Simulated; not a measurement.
A run on a 15-atom cell of Y2Lu4O9 built on the B-type structure (relaxed group C2/m) left the output below. The geometry is the r2SCAN minimum.

The cell given to it:
```
CELL_PARAMETERS angstrom
6.94544 -1.70698 -0.02368
6.94544 1.70698 -0.02368
-1.54142 0.00000 8.32944
ATOMIC_POSITIONS crystal
Y 0.63518 0.63518 0.48611
Y 0.36482 0.36482 0.51389
Lu 0.03170 0.03170 0.81706
Lu 0.69139 0.69139 0.13536
Lu 0.30861 0.30861 0.86464
Lu 0.96830 0.96830 0.18294
O 0.12656 0.12656 0.27678
O 0.82550 0.82550 0.03241
O 0.79008 0.79008 0.37470
O 0.46950 0.46950 0.33915
O 0.53050 0.53050 0.66085
O 0.50000 0.50000 0.00000
O 0.17450 0.17450 0.96759
O 0.20992 0.20992 0.62530
O 0.87344 0.87344 0.72322
```

The output, standing remarks left out:
```
Pseudopotential: Y, paw, valence charge 11, recommended cutoff 500 eV
Pseudopotential: Lu, paw, valence charge 25, recommended cutoff 500 eV
Pseudopotential: O, paw, valence charge 6, recommended cutoff 500 eV
Crystal: 15 atoms, lattice volume = 197.378 Å³
Basis set: ecut = 500 eV, 5011 PW (Γ)
Bands: 106, of which v1, the nominal top of the filled ones, is band 88 counted from 1 (87 counted from 0)
Symmetry: 4 space group operations
k-points: 76 of 144 (irreducible under 1 space group operation, time reversal used)
preconditioner: auto → Resta (q_TF=auto, 2.677 Å⁻¹)  ε∞=5.6  [insulator: Δε(μ)=4.527 eV  ℏωp=33.8 eV]
SCF converged after 15 iterations
Free energy (F): -71845.664479 eV
Fermi energy:    11.509060 eV
--- Dielectric response (ions clamped): 3 representative field directions + reference, inside a basis on a mesh of 256 k-points ---
  ε∞ (high-frequency dielectric tensor):
        3.992018     0.000000     0.019987
        0.000000     4.175210     0.000000
        0.019987     0.000000     4.152247
  Born effective charges Z* (e; rows j = field, columns β = displacement):
    site 0:
         3.66298    0.00000    0.02141
         0.00000    3.72153    0.00000
         0.00625    0.00000    3.80846
    site 1:
         3.66298    0.00000    0.02141
         0.00000    3.72153    0.00000
         0.00625    0.00000    3.80846
    site 2:
         3.57208    0.00000    0.29549
         0.00000    3.98501    0.00000
         0.30819    0.00000    3.58204
    site 3:
         3.48035    0.00000   -0.19789
         0.00000    3.51424    0.00000
        -0.19985    0.00000    3.90738
    site 4:
         3.48035    0.00000   -0.19789
         0.00000    3.51424    0.00000
        -0.19985    0.00000    3.90738
    site 5:
         3.57208    0.00000    0.29549
         0.00000    3.98501    0.00000
         0.30819    0.00000    3.58204
    site 6:
        -2.30858    0.00000   -0.05642
         0.00000   -2.62068    0.00000
        -0.02911    0.00000   -2.47971
    site 7:
        -2.70953    0.00000   -0.02514
         0.00000   -2.20712    0.00000
         0.01230    0.00000   -2.38276
    site 8:
        -2.29342    0.00000   -0.43208
         0.00000   -2.40721    0.00000
        -0.46881    0.00000   -2.68113
    site 9:
        -2.31105    0.00000    0.37365
         0.00000   -2.55908    0.00000
         0.32466    0.00000   -2.51120
    site 10:
        -2.31105    0.00000    0.37365
         0.00000   -2.55908    0.00000
         0.32466    0.00000   -2.51120
    site 11:
        -2.18565    0.00000    0.04198
         0.00000   -2.85338    0.00000
         0.09273    0.00000   -2.48617
    site 12:
        -2.70953    0.00000   -0.02514
         0.00000   -2.20712    0.00000
         0.01230    0.00000   -2.38276
    site 13:
        -2.29342    0.00000   -0.43208
         0.00000   -2.40721    0.00000
        -0.46881    0.00000   -2.68113
    site 14:
        -2.30858    0.00000   -0.05642
         0.00000   -2.62068    0.00000
        -0.02911    0.00000   -2.47971
  ε∞ is read to err by 1.9e-2, Z* by 1.5e-1 e
```

Question: Write the input file that gave this output.

Answer:
```yaml
crystal:
  # lattice and atoms as above
kpoints:
  mp_grid: { grid: [6, 6, 4] }
hamiltonian:
  xc: r2scan
scf:
  occupations: { method: fixed }
dielectric: {}
```
The cutoff of 500 eV is the one that these potentials recommend for a meta-GGA. There is no exchange loop, so no exact exchange. A response with clamped ions alone is the dielectric block. The lines shown narrow the functional down without fixing it; this is the one that was run. Keys that aren't typed take their defaults; thresholds and the kind of smearing can't be read off these lines.

Wall time 6.9 min on 1 × NVIDIA H100 80GB HBM3 with 2 threads of AMD EPYC 7R13 Processor (Zen 3) (shared host), load about 0.8 per core; peak host memory 9.5 GiB.

Values at 0 K without nuclear motion; spin polarisation is off, and the phase may be a hypothetical one.

For a response run the program warns that the ground state's bands aren't all converged, so ε∞ carries an extra error.
